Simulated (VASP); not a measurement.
# KBr: self-consistent run

KBr, molecule in box, 2 atoms in the cell. TPSS; PAW potentials K_sv, Br (PBE set).

What the run is for: forces.

## Input

INCAR:
```
ALGO     = Normal         # electronic algorithm
EDIFF    = 1E-6           # SCF threshold, eV
EFERMI   = MIDGAP       
ENCUT    = 590            # plane-wave cutoff, eV
GGA_COMPAT= False        
ISIF     = 0              # what is computed and relaxed
ISMEAR   = 0              # smearing method
LASPH    = True           # aspherical terms in the spheres
LCHARG   = False          # write CHGCAR
LMIXTAU  = True         
LREAL    = False          # projectors in reciprocal space
LWAVE    = False          # write WAVECAR
METAGGA  = TPSS           # meta-GGA
NBANDS   = 28             # bands
NELM     = 120            # most SCF steps
NELMDL   = -8           
PREC     = Accurate       # precision mode
SIGMA    = 0.03           # smearing width, eV
```

KPOINTS:
```
k-points
0
Gamma
  1 1 1
```

POSCAR:
```
KBr
1.0
   12.0000000000      0.0000000000      0.0000000000
    0.0000000000     10.0000000000      0.0000000000
    0.0000000000      0.0000000000     11.0000000000
K Br
1 1
Direct
    0.6021041700      0.4591400000      0.5586681800
    0.4000625000      0.5450600000      0.4547863700
```

Commands:
```
cat potpaw_PBE.64/K_sv/POTCAR potpaw_PBE.64/Br/POTCAR > POTCAR
mpirun -np 1 vasp_gam > vasp.out
```

## Result

- Gap on the mesh (eV): 3.182
- Fermi level (eV): -3.009

Levels at the zone centre (eV from the valence top there):

| 1 | 2 | 3 |
|---|---|---|
| -0.003 | 0.000 | 3.182 |

The largest force is 0.140 eV/A.

VASP 6.6.1 took 501 s on 1 core (AMD EPYC 9R45 (Zen 5)), a shared host.
